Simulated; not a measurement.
Level of theory: DFT PBE, scalar-relativistic, plane waves, PAW. All cells share a 420 eV cutoff and Γ-centred k meshes spaced at most about 0.3 Å⁻¹ (about 0.25 or finer for metals, 2π included). No spin polarisation.

Each guess is relaxed in cell and atoms at zero pressure, on a coarse mesh first where it starts far from rest and then on a converged one. The steps can't lower the symmetry of the start, but it can rise. Energies are static (0 K, no zero-point motion).

Two unrelaxed guesses for YF:

Guess 1.

```
CELL_PARAMETERS angstrom
3.71300 0.00000 0.00000
-1.85650 3.21555 0.00000
0.00000 0.00000 6.10905
ATOMIC_POSITIONS crystal
Y 0.33333 0.66667 0.37313
Y 0.66667 0.33333 0.87313
F 0.33333 0.66667 0.00000
F 0.66667 0.33333 0.50000
```

Guess 2.

```
CELL_PARAMETERS angstrom
3.91428 0.00000 0.00000
0.00000 3.91428 0.00000
0.00000 0.00000 5.53563
ATOMIC_POSITIONS crystal
Y 0.50000 0.00000 0.75000
Y 0.00000 0.50000 0.25000
F 0.00000 0.00000 0.00000
F 0.50000 0.50000 0.00000
```

**Question.** Where do they end, and which end is lower?

**Answer.** Guess 2 ends lower, by 0.30 eV/atom. Guess 1: P6_3mc at 18.2 Å³/atom → P6_3mc at 20.5 Å³/atom; Guess 2: P4/nmm at 21.2 Å³/atom → P4/nmm (litharge type) at 19.8 Å³/atom. Counting F atoms around Y (those within 1.25 times the shortest such distance or 1.15 times the sum of covalent radii, 1.27 where that leaves under three; a plus sign parts nearer from farther groups), the end of guess 1 has Y 1+3 and the end of guess 2 has Y 4. End of guess 1. Conventional cell: a = 3.538 Å, c = 7.569 Å. Around Y lie 1 F at 2.20 Å and 3 F at 2.59 Å; around F lie 1 Y at 2.20 Å and 3 Y at 2.59 Å. End of guess 2. Conventional cell: a = 3.712 Å, c = 5.738 Å. Around Y lie 4 F at 2.40 Å; around F lie 4 Y at 2.40 Å and 4 F at 2.62 Å.

Cells without such a test can be saddle points. Shaken at random and relaxed again, the end of guess 2 came back.
